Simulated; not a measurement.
Theory: DFT PBE, scalar-relativistic, plane waves, PAW. All cells share a 420 eV cutoff and Γ-centred k meshes spaced at most about 0.3 Å⁻¹ (about 0.25 or finer for metals, 2π included). No spin polarisation.

These are static total energies at zero pressure.

Task: Which of these relaxed structures of MgTe2 is the lowest in energy?
A.

```cif
data_structure
_symmetry_space_group_name_H-M 'P4/mmm'
_symmetry_Int_Tables_number 123
_cell_length_a 4.6869
_cell_length_b 4.6869
_cell_length_c 4.1728
_cell_angle_alpha 90.000
_cell_angle_beta 90.000
_cell_angle_gamma 90.000
_cell_volume 91.67
loop_
_atom_site_label
_atom_site_type_symbol
_atom_site_symmetry_multiplicity
_atom_site_Wyckoff_symbol
_atom_site_fract_x
_atom_site_fract_y
_atom_site_fract_z
_atom_site_occupancy
Mg1 Mg 1 d 0.50000 0.50000 0.50000 1
Te1 Te 2 f 0.00000 0.50000 0.00000 1
```

B.

```cif
data_structure
_symmetry_space_group_name_H-M 'I4/mmm'
_symmetry_Int_Tables_number 139
_cell_length_a 5.4318
_cell_length_b 5.4318
_cell_length_c 6.2318
_cell_angle_alpha 90.000
_cell_angle_beta 90.000
_cell_angle_gamma 90.000
_cell_volume 183.87
loop_
_atom_site_label
_atom_site_type_symbol
_atom_site_symmetry_multiplicity
_atom_site_Wyckoff_symbol
_atom_site_fract_x
_atom_site_fract_y
_atom_site_fract_z
_atom_site_occupancy
Mg1 Mg 2 b 0.00000 0.00000 0.50000 1
Te1 Te 4 d 0.00000 0.50000 0.25000 1
```

Result: B. The other, A, lies 59 meV/atom higher. Forms: B I4/mmm; A P4/mmm. Counting Te atoms around Mg (those within 1.25 times the shortest such distance or 1.15 times the sum of covalent radii): B has Mg 8; A has Mg 8. Both come from invented guesses. The lowest form computed isn't among them: it has the pyrite type, space group Pa-3 (No. 205), 29.9 Å³/atom, is reached from a cell as deposited in COD and lies 253 meV/atom below the best shown.

These runs have no spin–orbit coupling, which can matter for Te. Cells relaxed within their symmetry can be saddle points. Some types were kept out of the candidates beforehand, so the set may lack a known form.
